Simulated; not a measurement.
Phonon dispersion of BeH2

Method: DFT PBE, scalar-relativistic, plane waves, PAW. Cutoff 420 eV, 6×6×6 k-points (Γ-centred), fixed occupations. No spin polarisation. Phonons by linear response, acoustic sum rule imposed.

Relaxed structure:
```yaml
crystal:
  lattice:
    - [3.29734, 1.90372, 2.23699]
    - [-3.29734, 1.90372, 2.23699]
    - [0.00000, -3.80744, 2.23699]
  atoms:
    - { symbol: Be, position: [0.71364, 0.28636, 0.50000] }
    - { symbol: Be, position: [0.50000, 0.71364, 0.28636] }
    - { symbol: Be, position: [0.28636, 0.50000, 0.71364] }
    - { symbol: H, position: [0.69377, 0.00000, 0.30623] }
    - { symbol: H, position: [0.71822, 0.50000, 0.28178] }
    - { symbol: H, position: [0.50000, 0.28178, 0.71822] }
    - { symbol: H, position: [0.00000, 0.30623, 0.69377] }
    - { symbol: H, position: [0.30623, 0.69377, 0.00000] }
    - { symbol: H, position: [0.28178, 0.71822, 0.50000] }
```

The structure comes from a generated guess, relaxed at this level; another structure or a mixture of phases may lie lower. The q mesh is coarse, so values between its points are rough.

Force constants from linear response on a 2×2×2 q mesh.

Question: Is the structure dynamically stable on the q mesh?

Answer: No: at q = (0.000, 0.000, 0.000) a mode is imaginary, 86i cm⁻¹.

Question: Give the frequencies (cm⁻¹) at the zone-boundary points of high symmetry (interpolated where a point lies off the q mesh).

Answer:
```
point                   q                                                                                                              frequencies
    L   0.500 0.000 0.000   30 117 197 296 312 383 395 436 441 453 492 634 652 737 743 1068 1092 1102 1311 1359 1359 1901 1925 1975 2053 2061 2086
    T  0.500 -0.500 0.500  182 302 302 337 337 377 377 398 467 534 534 590 590 724 729 1074 1074 1088 1342 1343 1343 1952 1952 1991 2024 2024 2097
   P0  0.397 -0.603 0.397  154 203 299 305 336 368 379 430 480 483 558 617 630 679 743 1062 1089 1090 1324 1345 1360 1928 1976 1980 1988 2054 2098
   P2   0.397 0.397 0.397  154 203 299 305 336 368 379 430 480 483 558 617 630 679 743 1062 1089 1090 1324 1345 1360 1928 1976 1980 1988 2054 2098
    F  0.500 -0.500 0.000  76i 137 232 248 364 377 398 435 464 475 570 632 645 667 748 1073 1076 1105 1316 1347 1366 1904 1964 1988 1992 2066 2093
```

Timing: the PBE phonon run behind this took 4.5 min (wall time) on one thread of Arm Neoverse V2, with a peak memory of 0.73 GiB. The command was `dft run input.yaml --threads 1 --pin off --max-ram 2560MiB --backend cpu --events-out ev --progress --plain --runs-dir out`. The host was shared, so the time is rough. The program was a development build.
